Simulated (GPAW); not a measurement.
# TiP (C2/m) in GPAW: convergence with k mesh

Aim: find how far k mesh must go before the results for TiP settle, at r2SCAN. This setting moves, with any that are tied to it; all else stays.

Program: GPAW 26.7.0. These are calculated values, not measurements. Logs are shortened: lines on timing, memory, paths and dates and some standing lists are left out, and cuts for length are marked. The log counts tension as positive stress, the text compression.

### 1 The crystal as given

Symmetry: C2/m, No. 12, monoclinic system. Conventional cell: a = 4.308 Å, b = 3.858 Å, c = 4.693 Å, α = 90.00°, β = 114.93°, γ = 90.00°. Ti (site symmetry 2/m) has 2 P at 2.35 Å as nearest neighbours. P (site symmetry 2/m) is surrounded by 2 Ti at 2.35 Å.

The cell was built by a generator and needn't be a form met in nature.

### 2 With k mesh 2 × 2 × 2

Input file run.py:

```python
from ase.dft.bandgap import bandgap
from ase.io import read, write
from ase.units import GPa
from gpaw import GPAW, PW

atoms = read('POSCAR')

calc = GPAW(mode=PW(600),
            xc='MGGA_X_R2SCAN+MGGA_C_R2SCAN',
            kpts={'size': (2, 2, 2), 'gamma': True},
            occupations={'name': 'fermi-dirac', 'width': 0.05},
            nbands=19,
            convergence={'density': 1e-05, 'energy': 1e-05},
            maxiter=100,
            txt='gpaw.txt')
atoms.calc = calc
energy = atoms.get_potential_energy()
forces = atoms.get_forces()
stress = atoms.get_stress()
calc.write('gs.gpw')
write('result.traj', atoms)
print(f'Energy: {energy:.6f} eV')
print('Forces (eV/A):')
print(forces.round(4))
print('Stress (GPa):', (stress / GPa).round(3))
print('Fermi level:', round(calc.get_fermi_level(), 4), 'eV')
print(f'Gap: {bandgap(calc)[0]:.4f} eV, direct: {bandgap(calc, direct=True)[0]:.4f} eV')
```

Input file POSCAR:

```
TiP
1.0
    2.1538468100     -1.9290511400      0.0000000000
    2.1538468100      1.9290511400      0.0000000000
   -1.9781149900      0.0000000000      4.2561098100
Ti P
1 1
Direct
    0.0000000000      0.0000000000      0.0000000000
    0.0000000000      0.0000000000      0.5000000000
```

Potentials or basis: GPAW PAW data sets (gpaw-data 1.2.1), pw.

Launch:

```bash
$ OMP_NUM_THREADS=1 python run.py
```

Run time: 10 s. Hardware: 1 thread of Intel Xeon Platinum 8488C (Sapphire Rapids), shared host; peak memory 0.24 GiB.

Results:

| Quantity | Value |
| --- | --- |
| Free energy | -21.6417 eV |
| Pressure | -9.8 GPa |
| Band gap on the k mesh | none (metal or under the smearing width) |

### 3 With k mesh 3 × 3 × 2

run.py, as its differences from that of step 2:

```diff
@@ -9,3 +9,3 @@
             xc='MGGA_X_R2SCAN+MGGA_C_R2SCAN',
-            kpts={'size': (2, 2, 2), 'gamma': True},
+            kpts={'size': (3, 3, 2), 'gamma': True},
             occupations={'name': 'fermi-dirac', 'width': 0.05},
```

POSCAR is that of step 2.

Potentials or basis: GPAW PAW data sets (gpaw-data 1.2.1), pw.

Launch:

```bash
$ OMP_NUM_THREADS=1 python run.py
```

Run time: 12 s. Hardware: 1 thread of Intel Xeon Platinum 8488C (Sapphire Rapids), shared host; peak memory 0.24 GiB.

Results:

* Free energy: -21.0195 eV
* Pressure: -5.9 GPa
* Band gap on the k mesh: none (metal or under the smearing width)

### 4 With k mesh 4 × 4 × 3

run.py, as its differences from that of step 3:

```diff
@@ -9,3 +9,3 @@
             xc='MGGA_X_R2SCAN+MGGA_C_R2SCAN',
-            kpts={'size': (3, 3, 2), 'gamma': True},
+            kpts={'size': (4, 4, 3), 'gamma': True},
             occupations={'name': 'fermi-dirac', 'width': 0.05},
```

POSCAR is that of step 3.

Launch:

```bash
$ OMP_NUM_THREADS=1 python run.py
```

It took 24 s on 1 thread of Intel Xeon Platinum 8488C (Sapphire Rapids), shared host; peak memory 0.24 GiB.

Results:

```yaml
Free_energy: -20.5823 eV
Pressure: -3.2 GPa
Band_gap_on_the_k_mesh: none (metal or under the smearing width)
```

### 5 With k mesh 5 × 5 × 3

run.py, as its differences from that of step 4:

```diff
@@ -9,3 +9,3 @@
             xc='MGGA_X_R2SCAN+MGGA_C_R2SCAN',
-            kpts={'size': (4, 4, 3), 'gamma': True},
+            kpts={'size': (5, 5, 3), 'gamma': True},
             occupations={'name': 'fermi-dirac', 'width': 0.05},
```

POSCAR is that of step 4.

Launch:

```bash
$ OMP_NUM_THREADS=1 python run.py
```

It took 33 s on 1 thread of Intel Xeon Platinum 8488C (Sapphire Rapids), shared host; peak memory 0.25 GiB.

It converged, with:

```
Free energy            : -20.4435 eV
Pressure               : -3.5 GPa
Band gap on the k mesh : none (metal or under the smearing width)
```

### 6 With k mesh 6 × 6 × 4

run.py, as its differences from that of step 5:

```diff
@@ -9,3 +9,3 @@
             xc='MGGA_X_R2SCAN+MGGA_C_R2SCAN',
-            kpts={'size': (5, 5, 3), 'gamma': True},
+            kpts={'size': (6, 6, 4), 'gamma': True},
             occupations={'name': 'fermi-dirac', 'width': 0.05},
```

POSCAR is that of step 5.

Potentials or basis: GPAW PAW data sets (gpaw-data 1.2.1), pw.

Launch:

```bash
$ OMP_NUM_THREADS=1 python run.py
```

Wall time 58 s (1 thread of Intel Xeon Platinum 8488C (Sapphire Rapids), shared host); peak memory 0.26 GiB.

The run converged. Its results:

* Free energy: -20.4674 eV
* Pressure: -3.2 GPa
* Band gap on the k mesh: none (metal or under the smearing width)

### 7 With k mesh 7 × 7 × 5

run.py, as its differences from that of step 6:

```diff
@@ -9,3 +9,3 @@
             xc='MGGA_X_R2SCAN+MGGA_C_R2SCAN',
-            kpts={'size': (6, 6, 4), 'gamma': True},
+            kpts={'size': (7, 7, 5), 'gamma': True},
             occupations={'name': 'fermi-dirac', 'width': 0.05},
```

POSCAR is that of step 6.

Launch:

```bash
$ OMP_NUM_THREADS=1 python run.py
```

Run time: 90 s. Hardware: 1 thread of Intel Xeon Platinum 8488C (Sapphire Rapids), shared host; peak memory 0.28 GiB.

The run converged. Its results:

```yaml
Free_energy: -20.4944 eV
Pressure: -3.4 GPa
Band_gap_on_the_k_mesh: none (metal or under the smearing width)
```

### 8 With k mesh 9 × 9 × 6

run.py, as its differences from that of step 7:

```diff
@@ -9,3 +9,3 @@
             xc='MGGA_X_R2SCAN+MGGA_C_R2SCAN',
-            kpts={'size': (7, 7, 5), 'gamma': True},
+            kpts={'size': (9, 9, 6), 'gamma': True},
             occupations={'name': 'fermi-dirac', 'width': 0.05},
```

POSCAR is that of step 7.

Potentials or basis: GPAW PAW data sets (gpaw-data 1.2.1), pw.

Launch:

```bash
$ OMP_NUM_THREADS=1 python run.py
```

gpaw.txt:

```text
__  _  _
 | _ |_)|_||  |
 |__||  | ||/\| - 26.7.0

Input parameters:
  mode=PW(ecut=600.0),
  convergence={'density': 1e-05, 'energy': 1e-05},
  kpts=MonkhorstPack(size=(9, 9, 6), gamma=True),
  maxiter=100,
  nbands=19,
  occupations=Occupations(name='fermi-dirac', width=0.05),
  xc=XC(name='MGGA_X_R2SCAN+MGGA_C_R2SCAN')

Diagonalizing LCAO Hamiltonian
Converting LCAO to pw mode

       P

         Ti

Atoms  # Å, Bohr magnetons
|   | symbol |         x |        y |        z |    initial magnetic moments |
|---|--------|-----------|----------|----------|-----------------------------|
| 0 |     Ti |  0.000000 | 0.000000 | 0.000000 | ( 0.0000,  0.0000,  0.0000) |
| 1 |      P | -0.989057 | 0.000000 | 2.128055 | ( 0.0000,  0.0000,  0.0000) |

Unit cell  # Å
| periodic |         x |         y |        z |  lengths |     angles |
|----------|-----------|-----------|----------|----------|------------|
|      yes |  2.153847 | -1.929051 | 0.000000 | 2.891417 | 108.298021 |
|      yes |  2.153847 |  1.929051 | 0.000000 | 2.891417 | 108.298021 |
|      yes | -1.978115 |  0.000000 | 4.256110 | 4.693337 |  83.697196 |

Number of symmetries: 4
Symmetry operations  # r_c * U_cc + t_c -> r_c
|   | kind |            matrix            |
|---|------|------------------------------|
| 0 |  E   |  1, 0, 0,  0, 1, 0,  0, 0, 1 |
| 1 |  σ   |  0, 1, 0,  1, 0, 0,  0, 0, 1 |
| 2 |  C2  |  0,-1, 0, -1, 0, 0,  0, 0,-1 |
| 3 |  i   | -1, 0, 0,  0,-1, 0,  0, 0,-1 |

BZ-sampling:
  Number of BZ points: 486
  Number of IBZ points: 140

  Monkhorst-Pack size: [9, 9, 6]
  Monkhorst-Pack shift: [0.0, 0.0, 0.08333333333333333]

K-points  # in reciprocal-cell coordinates
|     |                                coordinates |     weight |
|-----|--------------------------------------------|------------|
|   0 | (  0.00000000,   0.00000000,   0.00000000) | 0.00205761 |
|   1 | (  0.00000000,   0.00000000,   0.16666667) | 0.00411523 |
|   2 | (  0.00000000,   0.00000000,   0.33333333) | 0.00411523 |
|   3 | (  0.00000000,   0.00000000,   0.50000000) | 0.00205761 |
|   4 | (  0.11111111,  -0.11111111,   0.00000000) | 0.00411523 |
|   5 | (  0.11111111,  -0.11111111,   0.16666667) | 0.00823045 |
[... 94 lines left out ...]
  Trust region scale: 1.0
  Backstep threshold: 4.0
  History deletion threshold: 6.0
  Fourier metric: weight=20.0, sigma=0.015

occupation numbers:
  Fermi-Dirac:
    width: 0.0500  # eV

poisson solver:
  ecut: 4800.0  # eV

xc functional:
  name: MGGA_X_R2SCAN+MGGA_C_R2SCAN with 2 nearest neighbor stencil

convergence criteria:
- Maximum integral of absolute [dens]ity change: 1e-05 electrons / valence electron
- Maximum [total energy] change in last 3 cyles: 1e-05 eV / valence electron
- Maximum integral of absolute [eigenst]ate change: 4e-08 eV^2 / valence electron
maximum number of iterations: 100

SCF iterations
|iter     | |      energy | eigst |  dens |
|---------|-|-------------|-------|-------|
|iter:   1| |  -25.406725 | +0.18 |       |
|iter:   2| |  -20.557158 | -1.51 | -1.16 |
|iter:   3| |  -21.622836 | -1.16 | -1.20 |
|iter:   4| |  -20.460558 | -1.60 | -0.95 |
|iter:   5| |  -20.510182 | -2.31 | -1.51 |
|iter:   6| |  -20.513055 | -3.74 | -2.19 |
|iter:   7| |  -20.513904 | -4.14 | -2.53 |
|iter:   8| |  -20.513725 | -4.90 | -2.76 |
|iter:   9| |  -20.513727 | -6.01 | -3.26 |
|iter:  10| |  -20.513729c| -6.87 | -3.78 |
|iter:  11| |  -20.513729c| -7.46c| -4.18 |
|iter:  12| |  -20.513729c| -7.93c| -4.98 |
|iter:  13| |  -20.513729c| -8.50c| -5.71c|

Converged in 13 steps
Energy contributions relative to reference atoms: (reference = -32526.927940)

Energy contributions:
  Kinetic:           5.746551
  Coulomb:          -5.359848
  Zero:             -0.236197
  External:          0.000000
  Xc:              -20.656680
  Entropy:          -0.015109
  Spinorbit:         0.000000
  ----------------------------
  Free energy:     -20.521284
  Extrapolated:    -20.513729

dipole moment: (-19.052449, -0.000000, -13.521755)  # |e|*Ang

Fermi level: 7.802
Eigenvalues  # (at kpt = [0.000, 0.000, 0.000])
| band index |      eig [eV] | occ [0-2] |
|------------|---------------|-----------|
|          0 |       -51.472 |     2.000 |
|          1 |       -26.788 |     2.000 |
|          2 |       -26.524 |     2.000 |
|          3 |       -26.416 |     2.000 |
|          4 |        -5.597 |     2.000 |
|          5 |         4.307 |     2.000 |
[... 8 lines left out ...]
|         14 |        16.622 |     0.000 |
|         15 |        18.975 |     0.000 |
|        ... |               |           |
|         18 |        23.294 |     0.000 |

No gap
No difference between direct/indirect transitions

Forces  # eV/Ang
|       x |       y |       z |
|---------|---------|---------|
| 0.00000 | 0.00000 | 0.00000 |  # Ti   0
| 0.00000 | 0.00000 | 0.00000 |  # P    1

Stress tensor  # eV/Ang^3
|         x |         y |         z |
|-----------|-----------|-----------|
| -0.027033 |  0.000000 |  0.092517 |
|  0.000000 |  0.094907 | -0.000000 |
|  0.092517 | -0.000000 | -0.007118 |

# Writing to gs.gpw (mode='')
```

stdout:

```text
Energy: -20.513729 eV
Forces (eV/A):
[[0. 0. 0.]
 [0. 0. 0.]]
Stress (GPa): [-4.331 15.206 -1.14  -0.    14.823  0.   ]
Fermi level: 7.8015 eV
Gap: 0.0000 eV, direct: 0.0000 eV
```

Run time: 2.8 min. Hardware: 1 thread of Intel Xeon Platinum 8488C (Sapphire Rapids), shared host; peak memory 0.32 GiB.

Results:

| Item | Value |
| --- | --- |
| Free energy | -20.5213 eV |
| Pressure | -3.2 GPa |
| Band gap on the k mesh | none (metal or under the smearing width) |

### 9 Result

```csv
k mesh,"energy less the tightest run, at zero smearing (meV/atom)",pressure (GPa),SCF cycles,CPU time (s),peak memory (GiB)
2 × 2 × 2,-560.03,-9.78,12,10,0.24
3 × 3 × 2,-248.61,-5.91,12,12,0.24
4 × 4 × 3,-29.39,-3.15,13,24,0.24
5 × 5 × 3,40.08,-3.47,13,33,0.25
6 × 6 × 4,27.82,-3.23,13,58,0.26
7 × 7 × 5,14.71,-3.36,13,90,0.28
9 × 9 × 6,0.00,-3.24,13,170,0.32
```

Not settled before the last step: the energy (to 1 meV/atom), the pressure (to 0.1 GPa). Meshes of other sizes hit other points, so gaps and Fermi surfaces needn't settle smoothly. The tightest run that finished is the yardstick and may itself not be fully converged.

Caveats: the PAW data sets were made with another functional, which shifts forces and pressure a little.
